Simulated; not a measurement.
The calculation used DFT PBE, scalar-relativistic, plane waves, PAW, and for the lanthanide a 4f-in-core norm-conserving potential. Cutoff 660 eV, Γ-centred 16×16×16 mesh (2-atom cell), Gaussian smearing of 0.10 eV, no spin polarisation.

Formation energies are uncorrected and count from the elements' standard states at the same level.

Q: Give a relaxed trial structure of a cubic metal that holds Pr and 1 more element, with a formation energy near −0.41 eV/atom and a density near 5.01 g/cm³, in a cell of 2 atoms.

A: PrSi, space group Fm-3m (No. 225). Around Pr lie 6 Si at 3.04 Å; Si is surrounded by 6 Pr at 3.04 Å.

```
Pr Si
1.0
     0.00000    3.03733    3.03733
     3.03733    0.00000    3.03733
     3.03733    3.03733    0.00000
Pr Si
1 1
Cartesian
  3.0373 3.0373 3.0373
  0.0000 0.0000 0.0000
```

The volume per atom is 28.02 Å³, the density is 5.01 g/cm³ and the energy over the elements is −0.41 eV/atom. The gap on the 16×16×16 mesh of the 2-atom cell is 0 eV (a metal).

The structure comes from a generated guess, relaxed at this level; another structure or a mixture of phases may lie lower. Other answers may fit too; this one was computed.

A structure relaxed within its symmetry needn't be a true minimum.

The lanthanide is trivalent by construction, without f bands, f moments or other valences. The reference runs of the other elements, and any phases without the lanthanide, used 420 eV, which shifts energies against them by under 10 meV/atom. The lanthanide's reference is the lowest of its hcp, dhcp and fcc cells.

Wall times with 2 atoms in the input, where recorded: PBE single point, 0.89 s; PBE cell relaxation (2 runs), 8.3 to 29 s each. They ran on one thread of Arm Neoverse V2. Launch command: `dft run input.yaml --threads 1 --pin off --max-ram 2560MiB --backend cpu --events-out ev --progress --plain --runs-dir out`. The times give a sense of scale, and aren't a controlled comparison. The hosts were shared with other jobs. The program was a development build.
